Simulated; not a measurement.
# Computed properties of FeAs

```yaml
crystal:
  lattice:
    - [0.00000, 2.49140, 2.49140]
    - [2.49140, 0.00000, 2.49140]
    - [2.49140, 2.49140, 0.00000]
  atoms:
    - { symbol: Fe, position: [0.00000, 0.00000, 0.00000] }
    - { symbol: As, position: [0.50000, 0.50000, 0.50000] }
```

Atoms are numbered in the order listed.

The structure comes from a relaxation in the same program, started in the rocksalt type, and has space group Fm-3m. Whether it is a known phase or the ground state wasn't checked.

Other magnetic orders may lie lower; this is the state that the run reached.

Methods: DFT, PBE, all-electron LAPW, scalar-relativistic; DFT, PBE, PAW with the program's default frozen-core files, scalar-relativistic; DFT, PBE, all-electron PAW with datasets made for the crystal, scalar-relativistic.

For LAPW: a Γ-centred 15×15×15 k mesh, Fermi–Dirac smearing of 0.05 eV, basis error target 1 meV/atom, spin-polarised from start moments Fe1 3 μB. PAW takes a cutoff of 420 eV at this cell. The crystal-made all-electron datasets (AE datasets) take a cutoff of 340 eV at this cell. The runs share mesh, smearing and spin set-up. Values come from LAPW unless marked.

| Item | Value |
| --- | --- |
| Band gap | none: bands cross the Fermi level, a metal |
| Moment of the cell | 2.41 μB |
| Moments in the spheres | Fe1 2.43, As2 -0.03 μB |
| Density of states at the Fermi level (0.2 eV bin) | 3.56 states/eV per cell |
| Löwdin charges (with 0.15 e of the cell spilling out of the atomic basis, so their sizes and signs hang on that basis) | Fe1 0.66, As2 -0.51 e |
| Bader charges (from the PAW run) | Fe1 +0.50, As2 -0.50 e |
| Contact hyperfine fields (crystal-made datasets) | Fe1 25.6, As2 38.6 T, core polarisation included, positive along the moment of the spin-up electrons |
| Volume per atom | 15.46 Å³ |
| Pressure at this cell | 0.02 GPa |

Time and hardware: 3 timed runs behind this (inputs of 2 atoms) took 52 to 97 s of wall time each, on one thread (processor not recorded). The program was a development build.
